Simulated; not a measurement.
The calculation used an electronic-structure code, DFT PBE, scalar-relativistic, plane waves, PAW, and for the lanthanide a 4f-in-core norm-conserving potential. All cells share a 660 eV cutoff and Γ-centred k meshes spaced about 0.3 Å⁻¹ or finer (0.25 for metals, 2π included). No spin polarisation in the final relaxations.

These are static total energies at zero pressure. All come from trial cells, and lower structures may exist.

Question: These unrelaxed guesses for Cs₃Pr are each relaxed within their symmetry. Order them by the energy at which they end, lowest first.
A.

Space group P6_3/mmc (No. 194). a = 6.983 Å, b = 6.983 Å, c = 8.809 Å, α = 90.00°, β = 90.00°, γ = 120.00°
```
atom  site  symmetry       x       y       z
  Cs    6h       mm2  0.4987  0.9975  0.2500
  Pr    2b      -6m2  0.0000  0.0000  0.2500
```

B.

Space group P6/mmm (No. 191). a = 6.861 Å, b = 6.861 Å, c = 4.622 Å, α = 90.00°, β = 90.00°, γ = 120.00°
| atom | site | symmetry | x | y | z |
| --- | --- | --- | --- | --- | --- |
| Cs | 3g | mmm | 0.5000 | 0.0000 | 0.5000 |
| Pr | 1a | 6/mmm | 0.0000 | 0.0000 | 0.0000 |

C.

Space group P4_2/mmc (No. 131). a = 8.162 Å, b = 8.162 Å, c = 5.915 Å, α = 90.00°, β = 90.00°, γ = 90.00°
```
atom  site  symmetry       x       y       z
  Cs    2d      mmm. 0.0000  0.5000  0.5000
  Cs    4l      m2m. 0.2656  0.0000  0.5000
  Pr    2f      -4m2  0.5000  0.5000  0.2500
```

D.

Space group P6_3/mmc (No. 194). a = 4.236 Å, b = 4.236 Å, c = 20.380 Å, α = 90.00°, β = 90.00°, γ = 120.00°
```json
{"atom": "Cs", "site": "4f", "symmetry": "3m.", "x": "0.3333", "y": "0.6667", "z": "0.0889"}
{"atom": "Cs", "site": "2d", "symmetry": "-6m2", "x": "0.3333", "y": "0.6667", "z": "0.7500"}
{"atom": "Pr", "site": "2a", "symmetry": "-3m.", "x": "0.0000", "y": "0.0000", "z": "0.0000"}
```

Answer: D (ends in P6_3/mmc, 0 meV/atom), C (ends in P4_2/mmc, 28 meV/atom), B (ends in P6/mmm, 73 meV/atom), A (ends in P6/mmm, 105 meV/atom). Even the lowest end lies +0.46 eV/atom against the elements.

Cells relaxed within their symmetry can be saddle points. Some types were kept out of the candidates beforehand, so the set may lack a known form.

The lanthanide is trivalent by construction, without f bands, f moments or other valences. The reference runs of the other elements, and any phases without the lanthanide, used 420 eV, which shifts energies against them by under 10 meV/atom. The lanthanide's reference is the lowest of its hcp, dhcp and fcc cells.

Cost: 8 of the runs behind this (PBE cell relaxation; inputs of 4 to 8 atoms) needed 61 s to 8.3 min of wall time each (median 3.1 min), on one thread of Arm Neoverse V2. Launch command: `dft run input.yaml --threads 1 --pin off --max-ram 2816MiB --backend cpu --events-out ev --progress --plain --runs-dir out`. The hosts were shared with other jobs. The program was a development build.
